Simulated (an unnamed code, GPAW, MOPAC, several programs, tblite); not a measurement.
Many methods on one cell: PbFBr (Janus 1T monolayer)

A free-standing Janus 1T monolayer of PbFBr, relaxed with r2SCAN in the unnamed code, was computed with several methods. In-plane lattice: a = 4.137 Å, b = 4.137 Å, γ = 120.0°; thickness between the outer nuclei 2.59 Å. Around Pb lie 3 F at 2.50 Å and 3 Br at 3.01 Å; around F lie 3 Pb at 2.50 Å; around Br lie 3 Pb at 3.01 Å. These are computed values for a spin-unpolarised cell that may be hypothetical; none is a measurement.

```
Pb F Br
1.0
     4.13671    0.00000    0.00000
    -2.06835    3.58250    0.00000
     0.00000    0.00000   29.33774
Pb F Br
1 1 1
Direct
  0.00000 0.00000 0.31911
  0.33333 0.66667 0.34478
  0.66667 0.33333 0.25643
```
The sheet repeats along a and b alone.

Gaps and times are for a single point on this cell. Times are rough, from shared hosts (Arm Neoverse V1), and each method has its own mesh and cell size. PM6 (MOPAC), PM7 (MOPAC), GFN1-xTB (tblite), GFN2-xTB (tblite) treat a cluster of cells at its zone centre, which samples few k points: where these miss a band edge, the gap comes out too large for that reason alone. Gaps from k meshes are read at a limited set of points (mesh, symmetry points, PBE's band edges), so each method's own least gap may be somewhat smaller. xTB and the PM methods were fitted mostly to molecules, and can miss a solid's gap by electronvolts. Minimal bases can be far off for gaps. GLLB-SC's gap includes the derivative discontinuity. d marks a direct gap, i an indirect one (no mark: not told apart), a dash a value that wasn't computed or didn't pass its checks.

```csv
method,kind,gap (eV),atoms computed,processor time
PM7 (MOPAC),semi-empirical,8.22,27,
PM6 (MOPAC),semi-empirical,6.81,27,
GFN1-xTB (tblite),tight binding,4.35,27,
GFN2-xTB (tblite),tight binding,5.24,27,
light PBE (260 eV and a coarse mesh),light plane-wave,3.49 i,3,4.7 s
PBE/single zeta (GPAW),small basis,2.88 i,3,
PBE,semilocal,3.44 i,3,20 s
r2SCAN,semilocal,3.89 i,3,55 s
GLLB-SC (GPAW),model potential,6.14,3,
```

Against r2SCAN (3.89 eV) and with closed or daggered gaps left aside, the nearest gap at the points sampled is that of light PBE (260 eV and a coarse mesh) (-0.40 eV) and the farthest that of PM7 (MOPAC) (+4.33 eV). r2SCAN is only a yardstick of convenience: semilocal gaps usually lie below measured ones, which GLLB-SC and hybrids aim to mend.

Spin-orbit coupling is left out; in compounds of Pb, Bi, Tl or Hg it can lower a gap by up to about 1 eV, split its edges or invert the bands.
